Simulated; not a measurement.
# MgSiP2: the cell at several levels of theory

Cell and atoms of an ordered 8-atom cell of MgSiP2 on the zincblende lattice (I-42d) are relaxed in turn with PBE and r2SCAN. This is a trial cell built on a prototype, not taken from a measured structure, and it needn't be the compound's ground state.

Program: an electronic-structure code. PAW datasets, plane waves, zero pressure. Spin-unpolarised throughout. Whether this structure exists isn't addressed.

### 1 The structure to begin with

This is the cell as the run starts from it, not yet at rest; its lengths are not the crystal's.

Space group I-42d (No. 122), tetragonal; conventional cell a = 5.259 Å, c = 10.519 Å, 18.18 Å³ an atom. Around Mg lie 4 P at 2.28 Å; around P lie 2 Mg at 2.28 Å and 2 Si at 2.28 Å; around Si lie 4 P at 2.28 Å.

As a file:

```xyz
8
Lattice="-2.6297 2.6297 5.2593 2.6297 -2.6297 5.2593 2.6297 2.6297 -5.2593" Properties=species:S:1:pos:R:3 pbc="T T T"
Mg    0.0000    0.0000    0.0000
P     1.3148    1.3148    1.3148
Mg    0.0000    2.6297    2.6297
P     1.3148   -1.3148    3.9445
Si    0.0000    0.0000    5.2593
P     1.3148    1.3148    6.5741
Si    2.6297    0.0000    2.6297
P    -1.3148    1.3148    3.9445
```

### 2 PBE: cell and atoms

input.yaml reads:

```yaml
crystal:
  lattice:
    - [-2.6296572711, 2.6296572711, 5.2593145422]
    - [2.6296572711, -2.6296572711, 5.2593145422]
    - [2.6296572711, 2.6296572711, -5.2593145422]
  atoms:
    - { symbol: Mg, position: [0.0, 0.0, 0.0] }
    - { symbol: P, position: [0.375, 0.375, 0.5] }
    - { symbol: Mg, position: [0.75, 0.25, 0.5] }
    - { symbol: P, position: [0.125, 0.625, 0.0] }
    - { symbol: Si, position: [0.5, 0.5, 0.0] }
    - { symbol: P, position: [0.875, 0.875, 0.5] }
    - { symbol: Si, position: [0.25, 0.75, 0.5] }
    - { symbol: P, position: [0.625, 0.125, 0.0] }
kpoints:
  mp_grid: { grid: [6, 6, 6] }
hamiltonian:
  xc: pbe
scf:
  occupations: { method: fermi_dirac, width: 0.02 }
relax:
  f_tol: 0.005
  cell: {}
```

Launch:

```
$ dft run input.yaml --threads 2 --pin off --max-ram 20275MiB --backend cpu --events-out ev --progress --plain --runs-dir out
```

Standard output:

```text
Engine: dft, x86_64-unknown-linux-gnu
Pseudopotentials: kind: paw
Pseudopotential: Mg, paw, valence charge 10, recommended cutoff 420 eV (normal), Mg.paw
Pseudopotential: P, paw, valence charge 5, recommended cutoff 420 eV (normal), P.paw
Pseudopotential: Si, paw, valence charge 4, recommended cutoff 420 eV (normal), Si.paw
Functional definition: PBE
  parameter kappa = 0.804
  parameter beta = 0.06672455060314922
  exchange = pbe_x(kappa = kappa, mu = beta*pi^2/3)
  correlation = pbe_c(beta = beta)
Crystal: 8 atoms, lattice volume = 145.475 Å³
Basis set: ecut = 420 eV, 2849 PW (Γ), exchange–correlation on 90×90×90 points (8 copies of the dense FFT grid, shifted against one another)
Bands: 32, of which v1, the nominal top of the filled ones, is band 24 counted from 1 (23 counted from 0)
Symmetry: 8 space group operations
Space group: I-42d (ITA 122), of the structure as read, at distance tolerance 5.3e-5 Å
k-points: 30 of 216 (time reversal used)
Non-local potential: Mg, projectors of the file, l = 0: 3, l = 1: 2, l = 2: 1
Non-local potential: P, projectors of the file, l = 0: 2, l = 1: 2, l = 2: 2
Non-local potential: Si, projectors of the file, l = 0: 2, l = 1: 2, l = 2: 2
PAW form: soft (Blöchl's): semilocal exchange-correlation on the pseudo side does not see the compensation charge
PAW one-centre angular grid: Mg, 110 points (default); XC on 64 Gauss nodes
PAW one-centre angular grid: P, 110 points (default); XC on 64 Gauss nodes
PAW one-centre angular grid: Si, 110 points (default); XC on 64 Gauss nodes
Initial density: superposition of atomic densities (neutral atoms: chi_scale 0, normalization atom), corrected by the library's trained network
Initial wavefunctions: pseudopotential atomic-orbital guess
Functional: x = pbe(κ = 0.804, μ = 0.2195149727645171), c = pbe(β = 0.06672455060314922)
SCF iter   1: F=—  HF=-8143.240113 eV  |F-HF|=—  |Δ(HF+E_count)|=         —  Δρ=1.10e-3  dr2=1.61e-3  ethr=1.77e-3  ⟨swp⟩=9.6  Hψ=5441  notcnv=0  defer=1
preconditioner: auto → Resta (q_TF=auto, 2.268 Å⁻¹)  ε∞=5.0  [insulator: Δε(μ)=1.306 eV  Ē_g=8.750 eV  σ=0.020 eV  W_gap=1.00  n_scr=30 (ndim 8)  ℏωp=17.4 eV  f_vac=0.000  D(μ)=0.00/eV (n_scr^D=0)  ε∞_Penn≈5.0]
SCF iter   2: F=—  HF=-8143.235739 eV  |F-HF|=—  |Δ(HF+E_count)|=   4.37e-3  Δρ=6.73e-4  dr2=7.74e-4  ethr=3.35e-6  ⟨swp⟩=3.0  Hψ=2254  notcnv=0  defer=81
SCF iter   3: F=—  HF=-8143.235382 eV  |F-HF|=—  |Δ(HF+E_count)|=   3.57e-4  Δρ=2.24e-4  dr2=5.35e-5  ethr=1.61e-6  ⟨swp⟩=2.0  Hψ=1601  notcnv=0  defer=81
SCF iter   4: F=—  HF=-8143.235404 eV  |F-HF|=—  |Δ(HF+E_count)|=   2.17e-5  Δρ=9.96e-5  dr2=9.06e-6  ethr=1.11e-7  ⟨swp⟩=2.1  Hψ=1333  notcnv=0  defer=81
SCF iter   5: F=—  HF=-8143.235402 eV  |F-HF|=—  |Δ(HF+E_count)|=   2.01e-6  Δρ=1.25e-5  dr2=3.14e-7  ethr=1.89e-8  ⟨swp⟩=2.0  Hψ=1595  notcnv=0  defer=81
SCF iter   6: F=-8143.235402 eV  HF=-8143.235402 eV  |F-HF|=8.69e-9  |Δ(HF+E_count)|=   3.18e-7  Δρ=3.30e-6  dr2=1.62e-8  ethr=2.08e-10  ⟨swp⟩=5.0  Hψ=3480  notcnv=0
SCF 1 converged in 6 iterations: F = -8143.235402 eV  dr2 = 1.62e-8
relax step   1: F+E_penalty+E_count = -8143.23540215 eV  Δ(F+E_penalty+E_count) = +0.000e0 eV  max|allowed force component| = 2.781e0 eV/Å  Δτ_max = 0.0000 Å  P = +15.446 GPa  Ω = 145.475 Å³  (6 SCF iters, dr2 threshold 1.00e-7 eV, accepted)
Crystal: 8 atoms, lattice volume = 160.455 Å³
Basis set: ecut = 420 eV, 3081 PW (Γ), exchange–correlation on 90×90×90 points (8 copies of the dense FFT grid, shifted against one another)
Initial density: handed on by an earlier stage of this run
Initial wavefunctions: those handed on with the density
iter 1 solved again at ethr=7.39e-4 eV; its pass at ethr=3.10e-3 eV (dr2=3.54e-1 eV) is discarded
SCF iter   1: F=—  HF=-8145.172161 eV  |F-HF|=—  |Δ(HF+E_count)|=         —  Δρ=1.04e-2  dr2=3.59e-1  ethr=7.39e-4  ⟨swp⟩=1.7  Hψ=5601  notcnv=0
preconditioner: auto → Resta (q_TF=auto, 2.231 Å⁻¹)  ε∞=4.8  [insulator: Δε(μ)=1.572 eV  Ē_g=8.532 eV  σ=0.020 eV  W_gap=1.00  n_scr=30 (ndim 8)  ℏωp=16.6 eV  f_vac=0.000  D(μ)=0.00/eV (n_scr^D=0)  ε∞_Penn≈4.8]
SCF iter   2: F=—  HF=-8145.095303 eV  |F-HF|=—  |Δ(HF+E_count)|=   7.69e-2  Δρ=5.18e-3  dr2=6.82e-2  ethr=7.39e-4  ⟨swp⟩=3.1  Hψ=1525  notcnv=0
SCF iter   3: F=—  HF=-8145.083446 eV  |F-HF|=—  |Δ(HF+E_count)|=   1.19e-2  Δρ=1.29e-3  dr2=3.90e-3  ethr=1.42e-4  ⟨swp⟩=3.0  Hψ=1715  notcnv=0
SCF iter   4: F=—  HF=-8145.084241 eV  |F-HF|=—  |Δ(HF+E_count)|=   7.95e-4  Δρ=2.79e-4  dr2=1.76e-4  ethr=8.12e-6  ⟨swp⟩=2.1  Hψ=1540  notcnv=0
SCF iter   5: F=—  HF=-8145.084396 eV  |F-HF|=—  |Δ(HF+E_count)|=   1.55e-4  Δρ=7.88e-5  dr2=9.70e-6  ethr=3.66e-7  ⟨swp⟩=2.0  Hψ=1440  notcnv=0
SCF iter   6: F=-8145.084410 eV  HF=-8145.084410 eV  |F-HF|=2.42e-7  |Δ(HF+E_count)|=   1.36e-5  Δρ=1.14e-5  dr2=1.50e-7  ethr=1.67e-9  ⟨swp⟩=6.0  Hψ=3871  notcnv=0
SCF 2 converged in 6 iterations: F = -8145.084410 eV  dr2 = 1.50e-7
relax step   2: F+E_penalty+E_count = -8145.08440976 eV  Δ(F+E_penalty+E_count) = -1.849e0 eV  max|allowed force component| = 1.006e0 eV/Å  Δτ_max = 0.1239 Å  P = +4.349 GPa  Ω = 160.455 Å³  energy of the carried Pulay correction = -1.618e-3 eV  (6 SCF iters, dr2 threshold 8.00e-7 eV, accepted)
Crystal: 8 atoms, lattice volume = 167.965 Å³
Basis set: ecut = 420 eV, 3273 PW (Γ), exchange–correlation on 90×90×90 points (8 copies of the dense FFT grid, shifted against one another)
iter 1 solved again at ethr=2.98e-4 eV; its pass at ethr=3.10e-3 eV (dr2=1.43e-1 eV) is discarded
SCF iter   1: F=—  HF=-8145.489352 eV  |F-HF|=—  |Δ(HF+E_count)|=         —  Δρ=6.67e-3  dr2=1.46e-1  ethr=2.98e-4  ⟨swp⟩=2.2  Hψ=5911  notcnv=0
preconditioner: auto → Resta (q_TF=auto, 2.214 Å⁻¹)  ε∞=4.7  [insulator: Δε(μ)=1.459 eV  Ē_g=8.447 eV  σ=0.020 eV  W_gap=1.00  n_scr=34 (ndim 8)  ℏωp=16.2 eV  f_vac=0.000  D(μ)=0.00/eV (n_scr^D=0)  ε∞_Penn≈4.7]
SCF iter   2: F=—  HF=-8145.462767 eV  |F-HF|=—  |Δ(HF+E_count)|=   2.66e-2  Δρ=3.51e-3  dr2=3.18e-2  ethr=2.98e-4  ⟨swp⟩=3.3  Hψ=1545  notcnv=0
SCF iter   3: F=—  HF=-8145.459339 eV  |F-HF|=—  |Δ(HF+E_count)|=   3.43e-3  Δρ=7.97e-4  dr2=1.47e-3  ethr=6.63e-5  ⟨swp⟩=3.1  Hψ=1700  notcnv=0
SCF iter   4: F=—  HF=-8145.459750 eV  |F-HF|=—  |Δ(HF+E_count)|=   4.11e-4  Δρ=1.70e-4  dr2=6.10e-5  ethr=3.07e-6  ⟨swp⟩=2.1  Hψ=1476  notcnv=0
SCF iter   5: F=—  HF=-8145.459804 eV  |F-HF|=—  |Δ(HF+E_count)|=   5.39e-5  Δρ=4.35e-5  dr2=3.48e-6  ethr=1.27e-7  ⟨swp⟩=2.0  Hψ=1440  notcnv=0
SCF iter   6: F=-8145.459809 eV  HF=-8145.459809 eV  |F-HF|=1.49e-7  |Δ(HF+E_count)|=   5.15e-6  Δρ=7.14e-6  dr2=8.06e-8  ethr=1.67e-9  ⟨swp⟩=5.0  Hψ=3500  notcnv=0
SCF 3 converged in 6 iterations: F = -8145.459809 eV  dr2 = 8.06e-8
relax step   3: F+E_penalty+E_count = -8145.45980910 eV  Δ(F+E_penalty+E_count) = -3.754e-1 eV  max|allowed force component| = 2.101e-1 eV/Å  Δτ_max = 0.0762 Å  P = +0.569 GPa  Ω = 167.965 Å³  energy of the carried Pulay correction = -2.372e-3 eV  (6 SCF iters, dr2 threshold 8.00e-7 eV, accepted)
Crystal: 8 atoms, lattice volume = 169.234 Å³
Basis set: ecut = 420 eV, 3305 PW (Γ), exchange–correlation on 90×90×90 points (8 copies of the dense FFT grid, shifted against one another)
iter 1 solved again at ethr=1.77e-5 eV; its pass at ethr=3.10e-3 eV (dr2=8.50e-3 eV) is discarded
SCF iter   1: F=—  HF=-8145.477065 eV  |F-HF|=—  |Δ(HF+E_count)|=         —  Δρ=1.65e-3  dr2=8.79e-3  ethr=1.77e-5  ⟨swp⟩=3.2  Hψ=5654  notcnv=0
preconditioner: auto → Resta (q_TF=auto, 2.211 Å⁻¹)  ε∞=4.7  [insulator: Δε(μ)=1.410 eV  Ē_g=8.431 eV  σ=0.020 eV  W_gap=1.00  n_scr=34 (ndim 8)  ℏωp=16.1 eV  f_vac=0.000  D(μ)=0.00/eV (n_scr^D=0)  ε∞_Penn≈4.7]
SCF iter   2: F=—  HF=-8145.475450 eV  |F-HF|=—  |Δ(HF+E_count)|=   1.62e-3  Δρ=8.56e-4  dr2=1.86e-3  ethr=1.77e-5  ⟨swp⟩=2.5  Hψ=1471  notcnv=0
SCF iter   3: F=—  HF=-8145.475247 eV  |F-HF|=—  |Δ(HF+E_count)|=   2.03e-4  Δρ=1.86e-4  dr2=7.53e-5  ethr=3.87e-6  ⟨swp⟩=2.0  Hψ=1349  notcnv=0
SCF iter   4: F=—  HF=-8145.475278 eV  |F-HF|=—  |Δ(HF+E_count)|=   3.10e-5  Δρ=3.82e-5  dr2=2.97e-6  ethr=1.57e-7  ⟨swp⟩=2.4  Hψ=1426  notcnv=0
SCF iter   5: F=-8145.475281 eV  HF=-8145.475280 eV  |F-HF|=2.13e-7  |Δ(HF+E_count)|=   1.97e-6  Δρ=1.03e-5  dr2=1.94e-7  ethr=1.67e-9  ⟨swp⟩=5.0  Hψ=3626  notcnv=0
SCF 4 converged in 5 iterations: F = -8145.475281 eV  dr2 = 1.94e-7
relax step   4: F+E_penalty+E_count = -8145.47528051 eV  Δ(F+E_penalty+E_count) = -1.547e-2 eV  max|allowed force component| = 8.804e-3 eV/Å  Δτ_max = 0.0199 Å  P = +0.055 GPa  Ω = 169.234 Å³  energy of the carried Pulay correction = -2.495e-3 eV  (5 SCF iters, dr2 threshold 8.00e-7 eV, accepted)
Crystal: 8 atoms, lattice volume = 169.360 Å³
Basis set: ecut = 420 eV, 3329 PW (Γ), exchange–correlation on 90×90×90 points (8 copies of the dense FFT grid, shifted against one another)
iter 1 solved again at ethr=1.72e-7 eV; its pass at ethr=3.10e-3 eV (dr2=8.27e-5 eV) is discarded
SCF iter   1: F=—  HF=-8145.475439 eV  |F-HF|=—  |Δ(HF+E_count)|=         —  Δρ=1.88e-4  dr2=9.50e-5  ethr=1.72e-7  ⟨swp⟩=3.0  Hψ=5443  notcnv=0
preconditioner: auto → Resta (q_TF=auto, 2.211 Å⁻¹)  ε∞=4.7  [insulator: Δε(μ)=1.391 eV  Ē_g=8.426 eV  σ=0.020 eV  W_gap=1.00  n_scr=34 (ndim 8)  ℏωp=16.1 eV  f_vac=0.000  D(μ)=0.00/eV (n_scr^D=0)  ε∞_Penn≈4.7]
SCF iter   2: F=—  HF=-8145.475426 eV  |F-HF|=—  |Δ(HF+E_count)|=   1.22e-5  Δρ=1.08e-4  dr2=2.63e-5  ethr=1.72e-7  ⟨swp⟩=1.7  Hψ=1186  notcnv=0
SCF iter   3: F=—  HF=-8145.475428 eV  |F-HF|=—  |Δ(HF+E_count)|=   1.49e-6  Δρ=2.22e-5  dr2=1.15e-6  ethr=5.49e-8  ⟨swp⟩=2.2  Hψ=1219  notcnv=0
SCF iter   4: F=—  HF=-8145.475443 eV  |F-HF|=—  |Δ(HF+E_count)|=   1.48e-5  Δρ=4.72e-6  dr2=3.95e-8  ethr=2.39e-9  ⟨swp⟩=2.3  Hψ=1387  notcnv=0
SCF iter   5: F=-8145.475443 eV  HF=-8145.475443 eV  |F-HF|=2.39e-9  |Δ(HF+E_count)|=   3.92e-8  Δρ=1.12e-6  dr2=2.65e-9  ethr=4.38e-11  ⟨swp⟩=5.0  Hψ=3272  notcnv=0
SCF 5 converged in 5 iterations: F = -8145.475443 eV  dr2 = 2.65e-9
relax step   5: F+E_penalty+E_count = -8145.47544281 eV  Δ(F+E_penalty+E_count) = -1.623e-4 eV  max|allowed force component| = 1.303e-3 eV/Å  Δτ_max = 0.0012 Å  P = -0.015 GPa  Ω = 169.360 Å³  energy of the carried Pulay correction = -2.508e-3 eV  (5 SCF iters, dr2 threshold 2.10e-8 eV, accepted)
Initial wavefunctions: pseudopotential atomic-orbital guess (no wavefunctions were taken with the density)
iter 1 solved again at ethr=3.57e-7 eV; its pass at ethr=3.10e-3 eV (dr2=1.71e-4 eV) is discarded
SCF iter   1: F=—  HF=-8145.488020 eV  |F-HF|=—  |Δ(HF+E_count)|=         —  Δρ=2.19e-4  dr2=8.02e-6  ethr=3.57e-7  ⟨swp⟩=4.2  Hψ=8257  notcnv=0
preconditioner: auto → Resta (q_TF=auto, 2.211 Å⁻¹)  ε∞=4.7  [insulator: Δε(μ)=1.390 eV  Ē_g=8.426 eV  σ=0.020 eV  W_gap=1.00  n_scr=34 (ndim 8)  ℏωp=16.1 eV  f_vac=0.000  D(μ)=0.00/eV (n_scr^D=0)  ε∞_Penn≈4.7]
SCF iter   2: F=—  HF=-8145.488122 eV  |F-HF|=—  |Δ(HF+E_count)|=   1.02e-4  Δρ=1.16e-4  dr2=2.28e-6  ethr=1.67e-8  ⟨swp⟩=2.0  Hψ=1437  notcnv=0
SCF iter   3: F=—  HF=-8145.488203 eV  |F-HF|=—  |Δ(HF+E_count)|=   8.10e-5  Δρ=2.93e-6  dr2=6.25e-9  ethr=4.76e-9  ⟨swp⟩=2.0  Hψ=1440  notcnv=0
SCF iter   4: F=—  HF=-8145.488203 eV  |F-HF|=—  |Δ(HF+E_count)|=   1.19e-8  Δρ=6.67e-7  dr2=4.78e-10  ethr=1.30e-11  ⟨swp⟩=3.0  Hψ=2161  notcnv=0
SCF iter   5: F=-8145.488203 eV  HF=-8145.488203 eV  |F-HF|=3.09e-11  |Δ(HF+E_count)|=  4.97e-10  Δρ=1.64e-7  dr2=4.67e-11  ethr=1.00e-12  ⟨swp⟩=5.2  Hψ=3458  notcnv=0
SCF 6 converged in 5 iterations: F = -8145.488203 eV  dr2 = 4.67e-11
relax step   6: F+E_penalty+E_count = -8145.48820297 eV  Δ(F+E_penalty+E_count) = -1.276e-2 eV  max|allowed force component| = 2.056e-3 eV/Å  Δτ_max = 0.0000 Å  P = +0.107 GPa  Ω = 169.360 Å³  stress off target by 1.54e-1 GPa  SCF on the basis re-selected at this cell (its energy is not comparable with the rows above)  (5 SCF iters)
basis re-selected at this cell: Δ(F+E_penalty+E_count) = -1.276e-2 eV, ΔP = +0.122 GPa vs the last step (what re-selecting the basis moved, of the pressure what is left beyond the Pulay correction that the steps carried, after the strain that the cell walked since its last selection, with what the two solves' SCF thresholds leave and, on support functions, any second-order correction that the steps lacked; it is no measure of the basis error at this ecutwfc). This SCF's stress stands 1.54e-1 GPa from its target on what of the cell is left free (relax.cell.stress_tol is 5.00e-2 GPa) and its largest allowed force component is 2.06e-3 eV/Å (relax.f_tol is 5.00e-3 eV/Å): not within both, so this SCF does not close the relaxation
Crystal: 8 atoms, lattice volume = 169.544 Å³
iter 1 solved again at ethr=2.23e-7 eV; its pass at ethr=3.10e-3 eV (dr2=1.07e-4 eV) is discarded
SCF iter   1: F=—  HF=-8145.488437 eV  |F-HF|=—  |Δ(HF+E_count)|=         —  Δρ=2.33e-4  dr2=1.26e-4  ethr=2.23e-7  ⟨swp⟩=3.1  Hψ=5466  notcnv=0
preconditioner: auto → Resta (q_TF=auto, 2.211 Å⁻¹)  ε∞=4.7  [insulator: Δε(μ)=1.377 eV  Ē_g=8.420 eV  σ=0.020 eV  W_gap=1.00  n_scr=34 (ndim 8)  ℏωp=16.1 eV  f_vac=0.000  D(μ)=0.00/eV (n_scr^D=0)  ε∞_Penn≈4.7]
SCF iter   2: F=—  HF=-8145.488428 eV  |F-HF|=—  |Δ(HF+E_count)|=   9.33e-6  Δρ=1.36e-4  dr2=3.79e-5  ethr=2.23e-7  ⟨swp⟩=1.0  Hψ=972  notcnv=0
SCF iter   3: F=—  HF=-8145.488470 eV  |F-HF|=—  |Δ(HF+E_count)|=   4.16e-5  Δρ=2.55e-5  dr2=1.53e-6  ethr=7.89e-8  ⟨swp⟩=2.6  Hψ=1361  notcnv=0
SCF iter   4: F=—  HF=-8145.488470 eV  |F-HF|=—  |Δ(HF+E_count)|=   6.51e-7  Δρ=6.42e-6  dr2=7.29e-8  ethr=3.20e-9  ⟨swp⟩=2.3  Hψ=1356  notcnv=0
SCF iter   5: F=-8145.488470 eV  HF=-8145.488470 eV  |F-HF|=4.12e-9  |Δ(HF+E_count)|=   7.26e-8  Δρ=1.38e-6  dr2=4.04e-9  ethr=1.24e-10  ⟨swp⟩=5.0  Hψ=3193  notcnv=0
SCF 7 converged in 5 iterations: F = -8145.488470 eV  dr2 = 4.04e-9
relax step   7: F+E_penalty+E_count = -8145.48847029 eV  Δ(F+E_penalty+E_count) = -2.673e-4 eV  max|allowed force component| = 1.314e-3 eV/Å  Δτ_max = 0.0008 Å  P = +0.002 GPa  Ω = 169.544 Å³  energy of the carried Pulay correction = -1.726e-5 eV  (5 SCF iters, dr2 threshold 5.94e-8 eV, accepted)
iter 1 solved again at ethr=3.50e-7 eV; its pass at ethr=3.10e-3 eV (dr2=1.68e-4 eV) is discarded
SCF iter   1: F=—  HF=-8145.488450 eV  |F-HF|=—  |Δ(HF+E_count)|=         —  Δρ=6.71e-6  dr2=9.27e-9  ethr=3.50e-7  ⟨swp⟩=4.1  Hψ=8223  notcnv=0
eigensolver tolerance schedule: the retry pair's looser diagonalisation over-reported the residual by 18107.35 of it (diagonalisation noise at an unbounded share of the residual, at the tolerance the schedule requests for it); recorded, not acted on — ethr = c·dr2/N_el stays at c = 1.0e-1
preconditioner: auto → Resta (q_TF=auto, 2.211 Å⁻¹)  ε∞=4.7  [insulator: Δε(μ)=1.376 eV  Ē_g=8.421 eV  σ=0.020 eV  W_gap=1.00  n_scr=34 (ndim 8)  ℏωp=16.1 eV  f_vac=0.000  D(μ)=0.00/eV (n_scr^D=0)  ε∞_Penn≈4.7]
SCF iter   2: F=—  HF=-8145.488485 eV  |F-HF|=—  |Δ(HF+E_count)|=   3.55e-5  Δρ=3.58e-6  dr2=5.00e-9  ethr=1.93e-11  ⟨swp⟩=4.2  Hψ=2500  notcnv=0
SCF iter   3: F=—  HF=-8145.488486 eV  |F-HF|=—  |Δ(HF+E_count)|=   2.30e-7  Δρ=2.04e-6  dr2=1.59e-9  ethr=1.04e-11  ⟨swp⟩=2.1  Hψ=1403  notcnv=0
SCF iter   4: F=—  HF=-8145.488486 eV  |F-HF|=—  |Δ(HF+E_count)|=   1.08e-7  Δρ=2.92e-7  dr2=1.26e-10  ethr=3.32e-12  ⟨swp⟩=2.0  Hψ=1440  notcnv=0
SCF iter   5: F=-8145.488486 eV  HF=-8145.488486 eV  |F-HF|=5.64e-11  |Δ(HF+E_count)|=  9.30e-10  Δρ=1.58e-7  dr2=4.15e-11  ethr=1.00e-12  ⟨swp⟩=4.3  Hψ=2901  notcnv=0
SCF 8 converged in 5 iterations: F = -8145.488486 eV  dr2 = 4.15e-11
relax step   8: F+E_penalty+E_count = -8145.48848579 eV  Δ(F+E_penalty+E_count) = -1.549e-5 eV  max|allowed force component| = 1.319e-3 eV/Å  Δτ_max = 0.0000 Å  P = +0.003 GPa  Ω = 169.544 Å³  stress off target by 4.42e-3 GPa  SCF on the basis re-selected at this cell (its energy is not comparable with the rows above)  (5 SCF iters)
basis re-selected at this cell: Δ(F+E_penalty+E_count) = -1.549e-5 eV, ΔP = +0.000 GPa vs the last step (what re-selecting the basis moved, of the pressure what is left beyond the Pulay correction that the steps carried, after the strain that the cell walked since its last selection, with what the two solves' SCF thresholds leave and, on support functions, any second-order correction that the steps lacked; it is no measure of the basis error at this ecutwfc). This SCF's stress stands 4.42e-3 GPa from its target on what of the cell is left free (relax.cell.stress_tol is 5.00e-2 GPa) and its largest allowed force component is 1.32e-3 eV/Å (relax.f_tol is 5.00e-3 eV/Å): within both
SCF converged after 5 iterations
Free energy (F): -8145.488486 eV
Harris-Foulkes:  -8145.488486 eV  (|F-HF|=5.64e-11)
Internal energy: -8145.488486 eV  (E = F + TS)
E sigma→0 (E₀):  -8145.488486 eV
Fermi energy:    5.847047 eV
--- Per-component energies (eV) ---
  E_band       = -701.356807
  E_kinetic    = 514.790291
  E_local      = -3949.013352  (includes V_loc(G=0)·N_el)
  E_nonlocal   = 377.245473
  E_hartree    = 1429.376914
  E_xc         = -415.306076
  E_vxc        = -412.519605  (∫ρ·V_xc dr)
  E_paw        = -3887.494873  (= ΣΔE_a)
  E_vpaw       = -90.613627  (= ΣTr[D̂ρ^β])
  E_aug_tail   = 0.000022  (compensation charges beyond the density's cutoff)
  E_ewald      = -2215.086887
  E_smearing   = -0.000000  (= −TS)
  E_closure    = -0.000000  (closes the sum)
  Σ components = -8145.488486   (vs F -8145.488486, Δ=0.00e0)
--- Forces (eV/Å), atoms counted from 1 ---
  atom   1  Mg    -0.00000000     0.00000000     0.00000000
  atom   2  P      0.00131934    -0.00000000     0.00000000
  atom   3  Mg     0.00000000    -0.00000000     0.00000000
  atom   4  P     -0.00000000     0.00131934     0.00000000
  atom   5  Si    -0.00000000     0.00000000     0.00000000
  atom   6  P     -0.00131934     0.00000000     0.00000000
  atom   7  Si    -0.00000000     0.00000000     0.00000000
  atom   8  P     -0.00000000    -0.00131934    -0.00000000
  max |Σ_I F_I| component: 8.24e-17 eV/Å
--- Stress (GPa, compression-positive) ---
        0.004416      -0.000000       0.000000
        0.000000       0.004416      -0.000000
       -0.000000      -0.000000      -0.001198
  P = ⅓ Tr σ = 0.0025 GPa (0.025 kbar)
--- Relaxed structure (6 steps of the walk, 6 accepted, 2 SCFs on fresh bases) ---
  F+E_penalty+E_count = -8145.48848579 eV   max|allowed force component| = 1.319e-3 eV/Å   (the final SCF, on the basis selected at the relaxed cell)
  cell:  # Å, volume = 169.5444 Å³
    - [-2.8748655601008544, 2.8748655601008544, 5.12847765727062]
    - [2.8748655601008544, -2.8748655601008544, 5.12847765727062]
    - [2.8748655601008544, 2.8748655601008544, -5.12847765727062]
  atoms:
    - { symbol: Mg, position: [3.2983832057535646e-19, 3.2726145869586416e-19, 6.570997792712206e-19] }
    - { symbol: P, position: [0.3750000000000001, 0.4172099748576419, 0.5422099748576419] }
    - { symbol: Mg, position: [0.7500000000000002, 0.25000000000000006, 0.5000000000000001] }
    - { symbol: P, position: [0.16720997485764186, 0.6250000000000002, 0.0422099748576418] }
    - { symbol: Si, position: [0.5000000000000001, 0.5000000000000001, 6.570997792712239e-19] }
    - { symbol: P, position: [0.875, 0.8327900251423582, 0.45779002514235834] }
    - { symbol: Si, position: [0.25000000000000006, 0.7500000000000002, 0.5000000000000001] }
    - { symbol: P, position: [0.5827900251423583, 0.12500000000000006, -0.0422099748576418] }
```

Run time: 29 s. Hardware: 2 threads of AMD EPYC 7R13 (Zen 3), shared host; peak memory 0.69 GiB.

Ionic steps:

| step | energy change (meV/atom) | largest force (eV/Å) | pressure (GPa) | volume (Å³/atom) |
| --- | --- | --- | --- | --- |
| 1 | 0.0 | 2.7806 | 15.45 | 18.184 |
| 2 | -231.1 | 1.0060 | 4.35 | 20.057 |
| 3 | -278.1 | 0.2101 | 0.57 | 20.996 |
| 4 | -280.0 | 0.0088 | 0.06 | 21.154 |
| 5 | -280.0 | 0.0013 | -0.01 | 21.170 |
| 6 | -281.6 | 0.0021 | 0.11 | 21.170 |
| 7 | -281.6 | 0.0013 | 0.00 | 21.193 |
| 8 | -281.6 | 0.0013 | 0.00 | 21.193 |

Step 6 solves the same cell on a plane-wave basis chosen anew, so the energy can jump there without a move.

The table lists every geometry solved, with passes on a fresh basis, whose energies don't compare exactly with the rows above.

```
                       before   after    change
                a (Å)   5.259   5.750   +9.32 %
                c (Å)  10.519  10.257   -2.49 %
     volume (Å³/atom)  18.184  21.193  +16.55 %
shortest distance (Å)   2.277   2.267   -0.47 %
          space group   I-42d   I-42d      same
```

(Part 1 of 2 ends here.)
